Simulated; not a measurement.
# Polymorphs of Sr2Ca

The calculation used DFT PBE, scalar-relativistic, plane waves, PAW. All cells share a 420 eV cutoff and Γ-centred k meshes spaced at most about 0.3 Å⁻¹ (about 0.25 or finer for metals, 2π included). No spin polarisation.

Formation energies are uncorrected and refer to the elements' standard structures at the same level.

Temperature and zero-point effects are left out. The comparison covers the computed candidates alone.

Invented guesses were relaxed alike, and ends that match in structure were merged. ΔE counts from the first row. Coordination counts all near atoms (those within 1.25 times the shortest distance at each site; a plus sign parts nearer from farther groups). The ends were matched against large subsets of the Crystallography Open Database and the Materials Project, so a missing match doesn't prove that a structure is unreported.

```
#                                                        reached from       type and space group  atoms  Å³/atom  coordination  ΔE (meV/atom)  gap on mesh (eV)  in databases
1                                                 Li2Pt type (P6/mmm)           P6/mmm (No. 191)      3     50.3  Sr 11, Ca 14              0              0.00      no match
2  FeSi2 type (P4/mmm) distorted into a subgroup, changed on relaxing           P4/mmm (No. 123)      3     53.0   Sr 9, Ca 12             54              0.00      no match
3            tetragonal zirconia type (P4_2/nmc), changed on relaxing  fluorite, Fm-3m (No. 225)      3     62.8  Sr 4+6, Ca 8            282              0.00      no match
```

The lowest: Space group P6/mmm (No. 191), hexagonal, a = 6.649 Å, c = 3.945 Å. Around Sr lie 5 Sr at 3.84–3.94 Å and 6 Ca at 4.32 Å; Ca is surrounded by 2 Ca at 3.94 Å and 12 Sr at 4.32 Å. Its energy over the elements is +0.08 eV/atom. The separate elements lie lower, so it is unstable against them. An observed structure of this formula, if there is one, may be missing.

```yaml
crystal:
  lattice:
    - [6.64906, 0.00000, 0.00000]
    - [-3.32453, 5.75825, 0.00000]
    - [0.00000, 0.00000, 3.94479]
  atoms:
    - { symbol: Sr, position: [0.33333, 0.66667, 0.50000] }
    - { symbol: Sr, position: [0.66667, 0.33333, 0.50000] }
    - { symbol: Ca, position: [0.00000, 0.00000, 0.00000] }
```

The second: Space group P4/mmm (No. 123), tetragonal, a = 3.993 Å, c = 9.966 Å. Sr has 5 Sr at 3.99–4.03 Å and 4 Ca at 4.10 Å; Ca has 4 Ca at 3.99 Å and 8 Sr at 4.10 Å. Counting all near atoms, the first has Sr 11, Ca 14 and the second has Sr 9, Ca 12. Cells relaxed within their symmetry can be saddle points.

```cif
data_structure
_symmetry_space_group_name_H-M 'P4/mmm'
_symmetry_Int_Tables_number 123
_cell_length_a 3.9928
_cell_length_b 3.9928
_cell_length_c 9.9661
_cell_angle_alpha 90.000
_cell_angle_beta 90.000
_cell_angle_gamma 90.000
_cell_volume 158.88
loop_
_atom_site_label
_atom_site_type_symbol
_atom_site_symmetry_multiplicity
_atom_site_Wyckoff_symbol
_atom_site_fract_x
_atom_site_fract_y
_atom_site_fract_z
_atom_site_occupancy
Sr1 Sr 2 h 0.50000 0.50000 0.29785 1
Ca1 Ca 1 a 0.00000 0.00000 0.00000 1
```

Some types were kept out of the candidates beforehand, so the set may lack a known form.
